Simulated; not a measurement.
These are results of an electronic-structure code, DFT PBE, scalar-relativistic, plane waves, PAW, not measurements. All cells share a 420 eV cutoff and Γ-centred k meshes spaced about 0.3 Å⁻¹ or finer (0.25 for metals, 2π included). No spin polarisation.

Temperature and zero-point effects are left out.

Two forms of SiB6 were relaxed alike.

1. Space group Cmmm (No. 65), orthorhombic, a = 5.727 Å, b = 6.365 Å, c = 3.358 Å. Around Si lie 10 B at 2.30–2.34 Å; B on a site of symmetry 2 has 2 B at 1.67–1.69 Å, 2 B at 1.82 Å and 2 Si at 2.30 Å; around B on a site of symmetry m2m lie 1 B at 1.68 Å, 4 B at 1.82 Å and 1 Si at 2.34 Å.

2. Space group P6/mmm (No. 191), hexagonal, a = 4.680 Å, c = 3.134 Å. Around Si lie 12 B at 2.29 Å; around B lie 2 B at 1.67 Å, 2 B at 1.78 Å and 2 Si at 2.29 Å.

Question: Which form is favoured at zero pressure, and by what margin per atom?

Answer: Cell 2 is lower, by 10 meV/atom. Cell 1 has space group Cmmm (No. 65), 8.7 Å³/atom and no gap on its mesh; cell 2 has space group P6/mmm (No. 191), 8.5 Å³/atom and no gap. Counting B atoms around Si (those within 1.25 times the shortest such distance or 1.15 times the sum of covalent radii), cell 1 has Si 10 and cell 2 has Si 12. Cell 1 holds B–B bonds in all directions (shortest 1.67 Å); cell 2 holds B–B nets (shortest 1.67 Å). Even the lower one lies +0.61 eV/atom against the reference forms of the elements (uncorrected), so neither is stable at this level. Both come from trial cells of a structure search, whose lowest cell (R3m, 10.6 Å³/atom) lies 0.30 eV/atom below the lower of the two. The part of the Crystallography Open Database at hand lists SiB6 in space group No. 221, which no cell shown has.

For metals, differences of a few meV/atom aren't resolved. Cells relaxed within their symmetry can be saddle points. Some candidate types were left out of the draw beforehand, so a known form may be missing.

The two forms are nearly degenerate, and both are poor solutions to the bonding needs of silicon and boron. The B–B distances are those of ordinary covalent or multicentre bonds, but the Si–B contacts of 2.29–2.34 Å are well beyond a normal single bond. Silicon thus sits in a roomy boron cage with many weak contacts, much as a large metal atom would, yet it is too small and too electronegative to give up its electrons readily. This loss of short, directed Si–B bonds probably accounts for much of the high energy.

The silicon hexaboride known from experiment is built largely on boron icosahedra in a large cell, which neither of these small cells can hold. Their energies therefore say little about the stability of the real compound. Since the hexagonal form is both lower in energy and denser, moderate pressure should reinforce its lead over the orthorhombic one. Compression should also narrow its gap to the more open R3m cell, though whether the order ever reverses would need enthalpies under pressure.

Run times: 3 of the runs behind this (PBE cell relaxation; inputs of 7 atoms) needed 12 to 64 s of wall time each, on one thread of Intel Xeon at 2.7 GHz. Launch command: `dft run input.yaml --threads 1 --pin off --max-ram 2560MiB --backend cpu --events-out ev --progress --plain --runs-dir out`. The hosts were shared with other jobs. The program was a development build.
